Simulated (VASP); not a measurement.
**VASP 6.6.1, PBE single-point calculation, SnS (strained rocksalt)**

INCAR

```
PREC = Accurate
NELM = 120
LWAVE = .FALSE.
ISIF = 2
NSW = 0
ISMEAR = -1
GGA = PE
NBANDS = 17
EDIFF = 1E-7
ENCUT = 520
IBRION = -1
LCHARG = .FALSE.
SIGMA = 0.02
LASPH = .TRUE.
LREAL = .FALSE.
```

KPOINTS

```
KPOINTS created by Atomic Simulation Environment
0
Gamma
8 8 8
0 0 0
```

KPOINTS_OPT

```
special points
9
Reciprocal
0.0000000000 0.0000000000 0.0000000000 1
0.5000000000 0.0000000000 0.5000000000 1
0.6250000000 0.2500000000 0.6250000000 1
0.3750000000 0.3750000000 0.7500000000 1
0.5000000000 0.5000000000 0.5000000000 1
0.5000000000 0.2500000000 0.7500000000 1
0.5000000000 0.4750000000 0.5250000000 1
-0.0459800000 0.0087080000 0.4825850000 1
0.4682620000 0.4946290000 -0.4713540000 1
```

POSCAR

```
Sn S
 1.0000000000000000
    -0.0794042075000000    2.8822323173000002    2.8822323173000002
     2.8822323173000002   -0.0794042075000000    2.8822323173000002
     2.8822323173000002    2.8822323173000002   -0.0794042075000000
 Sn  S
   1   1
Cartesian
  0.0000000000000000  0.0000000000000000  0.0000000000000000
  2.8425302135499995  2.8425302135499995  2.8425302135500004
```

VASP ran with the recommended PBE PAW datasets (20 valence electrons in the cell).

Command

```
mpirun -np 1 vasp_std
```

OSZICAR

```
N       E                     dE             d eps       ncg     rms          rms(c)
DAV:   1     0.133499638339E+03    0.13350E+03   -0.98744E+03  2256   0.149E+03
DAV:   2     0.403600614792E+01   -0.12946E+03   -0.12507E+03  2322   0.352E+02
DAV:   3    -0.878819554455E+01   -0.12824E+02   -0.12685E+02  2736   0.957E+01
DAV:   4    -0.911719658817E+01   -0.32900E+00   -0.32871E+00  2797   0.163E+01
DAV:   5    -0.912705419227E+01   -0.98576E-02   -0.98569E-02  3137   0.276E+00    0.558E+00
DAV:   6    -0.877166363518E+01    0.35539E+00   -0.10084E+00  3214   0.552E+00    0.370E+00
DAV:   7    -0.877416251394E+01   -0.24989E-02   -0.10752E-01  2602   0.154E+00    0.196E+00
DAV:   8    -0.877629164854E+01   -0.21291E-02   -0.12477E-02  2604   0.951E-01    0.197E-01
DAV:   9    -0.877599981452E+01    0.29183E-03   -0.21746E-03  3309   0.327E-01    0.713E-02
DAV:  10    -0.877616136399E+01   -0.16155E-03   -0.31060E-04  2569   0.990E-02    0.237E-02
DAV:  11    -0.877616853442E+01   -0.71704E-05   -0.14825E-05  3058   0.331E-02    0.675E-03
DAV:  12    -0.877616887139E+01   -0.33697E-06   -0.14794E-06  2865   0.152E-02    0.350E-03
DAV:  13    -0.877616876615E+01    0.10524E-06   -0.87367E-08  2192   0.291E-03    0.532E-04
DAV:  14    -0.877616867445E+01    0.91706E-07   -0.34542E-08  1973   0.152E-03
   1 F= -.87761687E+01 E0= -.87761678E+01  d E =-.171949E-05
       N       E                     dE             ncg
DAV:   1     0.206594890372E+04   -0.53901E+04      306
DAV:   2     0.930714472460E+03   -0.11352E+04      354
DAV:   3     0.821865531482E+03   -0.10885E+03      359
DAV:   4     0.818864469482E+03   -0.30011E+01      401
DAV:   5     0.818774299007E+03   -0.90170E-01      465
DAV:   6     0.818772410909E+03   -0.18881E-02      393
DAV:   7     0.818772335618E+03   -0.75291E-04      472
DAV:   8     0.818772335149E+03   -0.46900E-06      353
DAV:   9     0.818772335140E+03   -0.88958E-08      338
```

From OUTCAR

```
k-points           NKPTS =     65   k-points in BZ     NKDIM =     65   number of bands    NBANDS=     17

   NELECT =      20.0000    total number of electrons

   dimension x,y,z NGX =    30 NGY =   30 NGZ =   30
   dimension x,y,z NGXF=    60 NGYF=   60 NGZF=   60

  energy-cutoff  :      520.00
  volume of cell :       49.87
      direct lattice vectors                 reciprocal lattice vectors
    -0.079404208  2.882232317  2.882232317    -0.166467563  0.171183594  0.171183594
     2.882232317 -0.079404208  2.882232317     0.171183594 -0.166467563  0.171183594
     2.882232317  2.882232317 -0.079404208     0.171183594  0.171183594 -0.166467563

 k-points in reciprocal lattice and weights: KPOINTS created by Atomic Simulation Env
   0.00000000  0.00000000  0.00000000       0.002
   0.12500000  0.00000000 -0.00000000       0.012
   0.25000000  0.00000000 -0.00000000       0.012
   0.37500000  0.00000000  0.00000000       0.012
   0.50000000  0.00000000 -0.00000000       0.006
   0.12500000  0.12500000 -0.00000000       0.012
   0.25000000  0.12500000 -0.00000000       0.023
   0.37500000  0.12500000  0.00000000       0.023
   ...

 E-fermi :   6.5772

 k-point     1 :       0.0000    0.0000    0.0000
  band No.  band energies     occupation
      1     -15.3090      2.00000
      2     -15.3088      2.00000
      3     -15.3088      2.00000
      4     -15.2962      2.00000
      5     -15.2962      2.00000
      6      -7.5018      2.00000
      7       1.4346      2.00000
      8       3.7260      2.00000
      9       3.7260      2.00000
     10       4.0270      2.00000
     11      11.0402      0.00000
     12      11.0935      0.00000
     13      11.0935      0.00000
     14      12.1669      0.00000
     15      12.1669      0.00000
     16      12.7488      0.00000
     17      14.5491      0.00000

 k-point     2 :       0.1250    0.0000   -0.0000
  band No.  band energies     occupation
      1     -15.3088      2.00000
      2     -15.3087      2.00000
      3     -15.3064      2.00000
      4     -15.2967      2.00000
      5     -15.2954      2.00000
      6      -7.3828      2.00000
      7       0.7510      2.00000
      8       3.7546      2.00000
      9       3.9970      2.00000
     10       4.3433      2.00000
     11      10.0112      0.00000
     12      10.2583      0.00000
     13      10.3054      0.00000
     14      12.4772      0.00000
     15      12.5455      0.00000
     16      13.0734      0.00000
     17      15.5938      0.00000

 k-point     3 :       0.2500    0.0000   -0.0000
  band No.  band energies     occupation
      1     -15.3105      2.00000
      2     -15.3089      2.00000
      3     -15.3019      2.00000
      4     -15.2961      2.00000
      5     -15.2920      2.00000
      6      -7.0592      2.00000
      7      -0.4288      2.00000
      8       3.8397      2.00000
      9       4.0426      2.00000
     10       5.2292      2.00000
     11       8.6205      0.00000
     12       9.0355      0.00000
     13       9.1599      0.00000
     14      12.8106      0.00000
     15      13.4551      0.00000
     16      14.0296      0.00000
     17      17.7522      0.00000

 k-point     4 :       0.3750    0.0000    0.0000
  band No.  band energies     occupation
      1     -15.3133      2.00000
      2     -15.3098      2.00000
      3     -15.3011      2.00000
      4     -15.2910      2.00000
      5     -15.2874      2.00000
      6      -6.6604      2.00000
      7      -1.4358      2.00000
      8       3.9550      2.00000
      9       4.1019      2.00000
     10       5.9619      2.00000
     11       7.5433      0.00000
     12       8.1397      0.00000
     13       8.3215      0.00000
     14      13.6841      0.00000
     15      14.8303      0.00000
     16      15.4575      0.00000
     17      17.8936      0.00000

 k-point     5 :       0.5000    0.0000   -0.0000
  band No.  band energies     occupation
      1     -15.3146      2.00000
      2     -15.3105      2.00000
      3     -15.3011      2.00000
      4     -15.2884      2.00000
      5     -15.2854      2.00000
      6      -6.4601      2.00000
      7      -1.8517      2.00000
      8       4.0149      2.00000
      9       4.1353      2.00000
     10       6.4224      1.99913
     11       6.9533      0.00000
     12       7.8078      0.00000
     13       8.0117      0.00000
     14      14.5984      0.00000
     15      16.0793      0.00000
     16      16.2109      0.00000
     17      17.2363      0.00000

 k-point     6 :       0.1250    0.1250   -0.0000
  band No.  band energies     occupation
      1     -15.3103      2.00000
      2     -15.3062      2.00000
      3     -15.3051      2.00000
      4     -15.2989      2.00000
      5     -15.2947      2.00000
      6      -7.3400      2.00000
      7       0.7202      2.00000
      8       3.4919      2.00000
      9       3.7061      2.00000
     10       4.8446      2.00000
     11       8.9624      0.00000
     12      10.7696      0.00000
     13      10.7744      0.00000
     14      11.5314      0.00000
     15      13.3857      0.00000
     16      13.6833      0.00000
     17      14.7493      0.00000

 k-point     7 :       0.2500    0.1250   -0.0000
  band No.  band energies     occupation
      1     -15.3119      2.00000
      2     -15.3069      2.00000
      3     -15.3000      2.00000
      4     -15.2991      2.00000
      5     -15.2924      2.00000
      6      -7.0814      2.00000
      7      -0.0806      2.00000
      8       3.4585      2.00000
      9       3.6004      2.00000
     10       5.3408      2.00000
     11       7.9349      0.00000
     12       9.9840      0.00000
     13      10.2472      0.00000
     14      11.6331      0.00000
     15      14.0912      0.00000
     16      14.6006      0.00000
     17      16.0841      0.00000

 k-point     8 :       0.3750    0.1250    0.0000
  band No.  band energies     occupation
      1     -15.3145      2.00000
      2     -15.3076      2.00000
      3     -15.3003      2.00000
      4     -15.2933      2.00000
      5     -15.2886      2.00000
      6      -6.7003      2.00000
      7      -1.0496      2.00000
      8       3.4780      2.00000
      9       3.6261      2.00000
     10       5.4305      2.00000
     11       7.5744      0.00000
     12       9.1832      0.00000
     13       9.4184      0.00000
     14      12.3148      0.00000
     15      15.0475      0.00000
     16      15.9206      0.00000
     17      17.8718      0.00000

 k-point     9 :       0.5000    0.1250   -0.0000
  band No.  band energies     occupation
      1     -15.3159      2.00000
      2     -15.3082      2.00000
      3     -15.2997      2.00000
      4     -15.2901      2.00000
      5     -15.2868      2.00000
      6      -6.4181      2.00000
      7      -1.6500      2.00000
      8       3.2722      2.00000
      9       3.7892      2.00000
     10       5.6419      2.00000
     11       7.3656      0.00000
     12       8.5191      0.00000
     13       9.1710      0.00000
     14      13.5555      0.00000
     15      15.8896      0.00000
     16      16.3948      0.00000
     17      17.3350      0.00000

 k-point    10 :      -0.3750    0.1250    0.0000
  band No.  band energies     occupation
      1     -15.3144      2.00000
      2     -15.3083      2.00000
      3     -15.2995      2.00000
      4     -15.2917      2.00000
      5     -15.2876      2.00000
      6      -6.4898      2.00000
      7      -1.5349      2.00000
      8       3.0225      2.00000
      9       4.0519      2.00000
     10       6.1228      2.00000
     11       7.0861      0.00000
     12       8.1842      0.00000
     13       9.4392      0.00000
     14      14.0549      0.00000
     15      15.1274      0.00000
     16      15.9360      0.00000
     17      16.9754      0.00000

 k-point    11 :      -0.2500    0.1250    0.0000
  band No.  band energies     occupation
      1     -15.3111      2.00000
      2     -15.3075      2.00000
      3     -15.3010      2.00000
      4     -15.2974      2.00000
      5     -15.2893      2.00000
      6      -6.8424      2.00000
      7      -0.8113      2.00000
      8       3.0041      2.00000
      9       4.2124      2.00000
     10       5.9831      2.00000
     11       7.5831      0.00000
     12       8.3941      0.00000
     13       9.8754      0.00000
     14      13.3339      0.00000
     15      13.7888      0.00000
     16      15.3949      0.00000
     17      16.9025      0.00000

 ...

  Total       -0.0116649     -0.0116649     -0.0116649      0.1624491      0.1624491      0.1624491
  in kB       -0.3747943     -0.3747943     -0.3747943      5.2195062      5.2195062      5.2195062
  external PRESSURE =      -0.3747943 kB  Pullay stress =       0.0000000 kB

 POSITION                                       TOTAL-FORCE (eV/Angst)
 -----------------------------------------------------------------------------------
      0.00000      0.00000      0.00000         0.000000     -0.000000     -0.000000
      2.84253      2.84253      2.84253         0.000000      0.000000      0.000000
 -----------------------------------------------------------------------------------
    total drift:                               -0.000000      0.000000      0.000000

  FREE ENERGIE OF THE ION-ELECTRON SYSTEM (eV)
  ---------------------------------------------------
  free  energy   TOTEN  =        -8.7761686744 eV

  energy  without entropy=       -8.7761669550  energy(sigma->0) =       -8.77616781
```

```
gap between bands v and c : -0.27 eV (bands overlap: a metal)
least direct gap          : 0.00 eV
pressure                  : 0.0 GPa
```

Band v is the last that the valence electrons fill when counted band by band, and c is the next.

The run took about 49 s on one core of a shared host (Intel Xeon Platinum 8488C) and held 0.23 GiB at most.
